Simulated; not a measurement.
**How far is this TaSe2 from the hull?**

Theory: DFT PBE, scalar-relativistic, plane waves, PAW. Settings: cutoff 420 eV, Γ-centred meshes spaced at most about 0.3 Å⁻¹, and about 0.25 Å⁻¹ or finer for metals (2π included), Gaussian smearing. No spin polarisation.

The zero of energy is the elements' standard structures at the same level; no fitted shifts are applied.

Temperature and zero-point effects are left out. The k mesh leaves some 4 meV/atom of noise in the energy of each metallic cell. Weakly bound directions are ill-defined at this level, which has no dispersion term (P-6m2, P6_3/mmc), and this can change margins and order among such cells. Spin–orbit coupling, which can matter for Ta, is left out. In P-6m2 an odd number of electrons in the primitive cell allows no gap without spin; a larger cell or a magnetic state could open one. A magnetic state wasn't ruled out in cells without spin, among them P-6m2. The reference form of Se is held partly by dispersion forces, which this level lacks.

The competitors are the elements and 5 reference phases of this chemical system (from databases or known types: Ta2Se, Ta2Se3, TaSe, TaSe2, TaSe3), relaxed at the same level; other known phases may be missing.

The candidate was reached from: ordered vacancies on the cation sites of tungsten carbide.

```
Ta Se
1.0
     3.47173    0.00000    0.00000
    -1.73587    3.00661    0.00000
     0.00000    0.00000    7.73311
Ta Se
1 2
Direct
  0.00000 0.00000 0.00000
  0.33333 0.66667 0.21672
  0.33333 0.66667 0.78328
```

Task: Is it stable, and against what?

Result: Too close to call. Its formation energy is -0.819 eV/atom. The lowest competing phase at this composition is this:

```csv
phase,space group,source,share of atoms,ΔE_f (eV/atom)
TaSe2,P6_3/mmc (No. 194),Materials Project,1.0000,-0.821
```

The candidate lies level with this phase within the noise. The candidate matches no cell in the subsets of the Crystallography Open Database and the Materials Project at hand. Checks: no imaginary mode on a 2×2×1 q mesh.
